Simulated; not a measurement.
## A C vacancy in 4H-SiC, 191 atoms, charge +2 (h site)

All numbers come from an electronic-structure code (PAW, plane waves, no spin–orbit coupling) at the single k point (¼, ¼, ¼) without its symmetry partners. The atoms were relaxed with PBEsol in a fixed cell; other functionals are single points on those atoms unless said otherwise. The valence top and gap of the host come from its small cell on a dense mesh, with the band extrema sought between the mesh points, lined up by the mean potential, PBEsol gap 2.12 eV, r²SCAN gap 2.60 eV. The charge correction uses an assumed dielectric constant of 9.7.

Cell: a = 12.312 Å, b = 15.994 Å, c = 10.076 Å, α = 90.00°, β = 90.00°, γ = 90.00°.

Nearest atoms after relaxation, from the placed atom (for vacancies from the middle of the vacant sites): Si at 1.99 Å, Si at 1.99 Å, Si at 2.00 Å, Si at 2.01 Å, C at 3.06 Å, C at 3.06 Å, C at 3.06 Å, C at 3.06 Å.

Chemical potentials μ are those of reference phases of the elements at zero temperature by the same functional (the usual solids, diamond for C, grey Sn, and the molecules H2, N2, O2, F2, Cl2, Br2 and S8).

```tsv
functional	E(defect) − E(host) − Σ nμ + q·E_VBM (eV)	monopole (eV)	alignment (eV)	formation energy at E_F = VBM (eV)	moment (μB)	wall time, shared host
PBEsol	1.75	0.63	-0.18	2.20	0.0	23 s on NVIDIA GB300 (relaxation)
```

(1) Estimate the formation energy and moment that r²SCAN gives on these atoms.

r²SCAN one-electron levels near the gap (the ten most localised at most), from the host's valence top, not corrected for the charge's images:

```
level (eV)  spin  filling  atoms sharing it  element of the atom with most weight
     -0.18    up     1.00             103.0                                spread
     -0.18  down     1.00             103.0                                spread
     -0.07    up     1.00             123.7                                spread
     -0.07  down     1.00             123.7                                spread
      1.88    up     0.00              10.0                                    Si
      1.88  down     0.00              10.0                                    Si
      2.13    up     0.00              11.6                                    Si
      2.13  down     0.00              11.6                                    Si
      2.19    up     0.00              11.8                                    Si
      2.19  down     0.00              11.8                                    Si
```

All elements are taken at their own reference at once; growth conditions shift these energies, within the limits that competing phases set.

One k point and a cell of this size can leave errors of several tenths of an eV in such numbers.

## Answers

(1) 2.48 eV at E_F = VBM (2.01 eV before the monopole term 0.63 eV and the alignment -0.16 eV), moment 0.0 μB.
